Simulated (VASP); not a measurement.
# BAs: GW0, energies updated in G, by functional

BAs, F-43m (no. 216), 2 atoms in the cell.

| Functional | Quasiparticle gap on the mesh (eV) | Gap of the starting point on the mesh (eV) | Quasiparticle gap at the zone centre (eV) | Starting gap at the zone centre (eV) | Correction of the gap between the band edges on the mesh (eV) |
|---|---|---|---|---|---|
| LDA | 1.99 | 1.31 | 4.19 | 3.23 | 0.68 |
| PBE | 2.00 | 1.41 | 4.20 | 3.26 | 0.59 |
| PBEsol | 2.00 | 1.29 | 4.20 | 3.22 | 0.71 |
| r2SCAN | 2.10 | 1.59 | 4.30 | 3.43 | 0.51 |
| HSE06 | 2.24 | 2.13 | 4.47 | 4.16 | 0.10 |
| PBE0 | 2.37 | 2.88 | 4.62 | 4.91 | -0.50 |
| B3LYP | 2.31 | 2.84 | 4.56 | 4.69 | -0.53 |
| HSE03 | 2.19 | 1.92 | 4.42 | 3.95 | 0.27 |

Limits: the gaps are those between levels on the mesh, so a band edge that lies off it isn't seen.

## Input of the first row

INCAR.step1:
```
SYSTEM = BAs
PREC = Accurate
ENCUT = 400
ISMEAR = 0
SIGMA = 0.05
LASPH = .TRUE.
LREAL = .FALSE.
GGA = CA
ALGO = Normal
EDIFF = 1E-8
NELM = 150
LWAVE = .TRUE.
LCHARG = .FALSE.
KPAR = 4
```

INCAR.step2, as INCAR.step1 but for:
```
- ALGO = Normal
- NELM = 150
+ ALGO = Exact
+ NELM = 1
+ ISTART = 1
+ NBANDS = 176
+ LOPTICS = .TRUE.
```

INCAR.step3:
```
SYSTEM = BAs
PREC = Accurate
ENCUT = 400
ISMEAR = 0
SIGMA = 0.05
LASPH = .TRUE.
LREAL = .FALSE.
GGA = CA
ALGO = EVGW0
NBANDS = 176
NBANDSGW = 12
ENCUTGW = 200
NOMEGA = 96
PRECFOCK = Fast
ISTART = 1
LWAVE = .FALSE.
LCHARG = .FALSE.
NELMGW = 4
OMEGAMAX = 20
KPAR = 4
```

KPOINTS:
```
k-points
0
Gamma
  4 4 4
```

POSCAR:
```
BAs
1.0
    0.0000000000      2.3885000000      2.3885000000
    2.3885000000      0.0000000000      2.3885000000
    2.3885000000      2.3885000000      0.0000000000
As B
1 1
Direct
    0.7500000000      0.7500000000      0.7500000000
    0.0000000000      0.0000000000      0.0000000000
```

Commands (each step's output is kept before the next begins):
```
cat potpaw_LDA.64/As_GW/POTCAR potpaw_LDA.64/B_GW/POTCAR > POTCAR
cp INCAR.step1 INCAR
mpirun -np 4 vasp_std > vasp.out
cp INCAR.step2 INCAR
mpirun -np 4 vasp_std > vasp.out
cp INCAR.step3 INCAR
mpirun -np 4 vasp_std > vasp.out
```

Changes of row 4 against the first:
```
(all steps)
- GGA = CA
+ METAGGA = R2SCAN
+ LMIXTAU = True
- cat potpaw_LDA.64/As_GW/POTCAR potpaw_LDA.64/B_GW/POTCAR > POTCAR
+ cat potpaw_PBE.64/As_GW/POTCAR potpaw_PBE.64/B_GW/POTCAR > POTCAR
```

VASP 6.6.1 took 62 s on 4 cores (AMD EPYC 9R45 (Zen 5)), a shared host.
